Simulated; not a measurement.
# Relaxing rhenium (beta-Sn type)

Theory: DFT, LDA (PW92), plane waves (420 eV) with PAW, scalar-relativistic. The PAW files were generated under PBE, with cores re-solved for the functional.

k-point mesh 13×13×9, Fermi-Dirac smearing 0.1 eV, no spin polarisation. Cell and atoms relax.

Starting structure:

```
CELL_PARAMETERS angstrom
-2.41861 2.41861 1.32056
2.41861 -2.41861 1.32056
2.41861 2.41861 -1.32056
ATOMIC_POSITIONS crystal
Re 0.00000 0.00000 0.00000
Re 0.75000 0.25000 0.50000
```

What cell does the relaxation end in?

P6_3/mmc with a = 2.738 Å, c = 4.415 Å (c/a = 1.612); 14.33 Å³ per atom against 15.45 at the start (-7.2 %).

The cell has left the beta-Sn structure type; it ends in P6_3/mmc.

How much energy does the relaxation gain?

1110.1 meV per atom.

The k-point mesh keeps fewer symmetry operations than the starting structure has, so the cell can leave it.

Run time: the run behind this (2 atoms in its input) took 61 s of wall time on 2 threads of AMD EPYC 9R45 (Zen 5). The host was shared with other jobs. The program was a development build.
